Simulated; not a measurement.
# As started on a F site in rocksalt NaF, 64 atoms, charge −2

All numbers come from an electronic-structure code (PAW, plane waves, no spin–orbit coupling) at the single k point (¼, ¼, ¼) without its symmetry partners. The atoms were relaxed with PBEsol in a fixed cell; other functionals are single points on those atoms unless said otherwise. The valence top and gap of the host come from its small cell on a dense mesh, with the band extrema sought between the mesh points, lined up by the mean potential, PBEsol gap 6.20 eV, HSE06 gap 8.50 eV. The charge correction uses an assumed dielectric constant of 5.1.

Cell: a = 9.260 Å, b = 9.260 Å, c = 9.260 Å, α = 90.00°, β = 90.00°, γ = 90.00°.

Nearest atoms after relaxation, from the placed atom (for vacancies from the middle of the vacant sites): Na at 2.51 Å, Na at 2.51 Å, Na at 2.51 Å, Na at 2.52 Å, Na at 2.52 Å, Na at 2.52 Å, F at 3.49 Å, F at 3.49 Å.

Chemical potentials μ are those of reference phases of the elements at zero temperature by the same functional (the usual solids, diamond for C, grey Sn, and the molecules H2, N2, O2, F2, Cl2, Br2 and S8).

| functional | E(defect) − E(host) − Σ nμ + q·E_VBM (eV) | monopole (eV) | alignment (eV) | formation energy at E_F = VBM (eV) | moment (μB) | wall time, shared host |
| --- | --- | --- | --- | --- | --- | --- |
| PBEsol | 19.58 | 1.73 | -0.21 | 21.10 | 0 (no spin) | 20 s on NVIDIA H100 (relaxation) |
| HSE06 | 23.11 | 1.73 | -0.16 | 24.68 | 0 (no spin) | 43 s on NVIDIA H100 |

Task: How does the monopole term follow by hand for this cubic cell?

Result: q²·α·e²/(4πε₀)/(2εL) with the Madelung constant α = 2.837 and e²/4πε₀ = 14.40 eV·Å: 4 × 2.837 × 14.40 / (2 × 5.1 × 9.260) = 1.73 eV.

HSE06 one-electron levels near the gap (the ten most localised at most), from the host's valence top, not corrected for the charge's images:

```
level (eV)  spin  filling  atoms sharing it  element of the atom with most weight
      6.75  both     2.00               3.1                                    As
      6.75  both     2.00               3.1                                    As
      6.75  both     2.00               3.1                                    As
```

All elements are taken at their own reference at once; growth conditions shift these energies, within the limits that competing phases set.

One k point and a cell of this size can leave errors of several tenths of an eV in such numbers.
